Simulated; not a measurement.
# Ta2O5: the cost of one run

Computed with an electronic-structure code (DFT PBE, scalar-relativistic, plane waves, PAW, unless a step names another level, unless a step's input says otherwise).

1 further run of the same task is left out (set aside as unsound or not needed).

### 1 The structure to begin with

The structure is orthorhombic, space group Amm2 (No. 38). Conventional cell: a = 3.663 Å, b = 12.412 Å, c = 5.756 Å, α = 90.00°, β = 90.00°, γ = 90.00°. Around Ta (site symmetry m) lie 5 O at 1.83 to 2.06 Å. O (site symmetry m) is surrounded by 2 Ta at 1.94 Å. O (site symmetry m) has 2 Ta at 1.83 to 2.06 Å as nearest neighbours. O (site symmetry mm2) has 2 Ta at 1.93 Å as nearest neighbours.

As a file:

```
Ta O
1.0
     3.66269    0.00000    0.00000
     0.00000    6.20591    2.87823
     0.00000   -6.20591    2.87823
Ta O
2 5
Direct
  0.50000 0.65868 0.35770
  0.50000 0.35770 0.65868
  0.00000 0.53957 0.26719
  0.50000 0.57148 0.00806
  0.50000 0.59078 0.59078
  0.50000 0.00806 0.57148
  0.00000 0.26719 0.53957
```

It is the end of an earlier relaxation with the same method, from a generated guess; it needn't be the stable form of this composition. At a tolerance of 0.02 Å it has space group Amm2 (No. 38); it has 18.69 Å³/atom, an uncorrected energy of -2.78 eV/atom over the elements.

### 2 Static run: bands, density of states and charges

input.yaml

```yaml
crystal:
  lattice:
    - [3.6626921437, 0.0, 0.0]
    - [0.0, 6.2059079077, 2.878227119]
    - [0.0, -6.2059079077, 2.878227119]
  atoms:
    - { symbol: Ta, position: [0.5, 0.658675914, 0.3577020107] }
    - { symbol: Ta, position: [0.5, 0.3577020107, 0.658675914] }
    - { symbol: O, position: [0.0, 0.539565593, 0.2671884008] }
    - { symbol: O, position: [0.5, 0.5714818122, 1.0080611747] }
    - { symbol: O, position: [0.5, 0.5907783675, 0.5907783675] }
    - { symbol: O, position: [0.5, 1.0080611747, 0.5714818122] }
    - { symbol: O, position: [0.0, 0.2671884008, 0.539565593] }
basis:
  ecutwfc: 420
kpoints:
  mp_grid: { grid: [6, 6, 6] }
  band_path:
    path:
      - [[0.0, 0.0, 0.0], [0.0, 0.5, -0.5], [0.0, 0.30377488, -0.69622512]]
      - [[0.0, -0.30377488, -0.30377488], [0.0, 0.0, 0.0], [-0.5, 0.0, 0.0], [-0.5, -0.30377488, -0.30377488]]
      - [[-0.5, 0.30377488, -0.69622512], [-0.5, 0.5, -0.5], [0.0, 0.5, -0.5]]
      - [[0.0, 0.0, 0.0], [0.0, 0.0, -0.5], [-0.5, 0.0, -0.5], [-0.5, 0.0, 0.0], [-0.5, 0.5, -0.5]]
    npoints: 14
hamiltonian:
  xc: pbe
scf:
  occupations: { method: gaussian, width: 0.02 }
  n_extra_bands: 17
output:
  forces: true
  stress: true
  eigenvalues: true
  populations: true
  dos: { projected: true, de: 0.02, nscf_kmesh: { grid: [9, 9, 9] } }
  bader: true
```

The run is started by

```bash
$ dft run input.yaml --threads 1 --pin off --max-ram 2560MiB --backend cpu --events-out ev --progress --plain --runs-dir out
```

Q: Estimate wall time and peak memory on 1 thread of AMD EPYC 7R43 (Zen 3), shared host.

About 3.8 min, with a peak of 0.8 GiB.
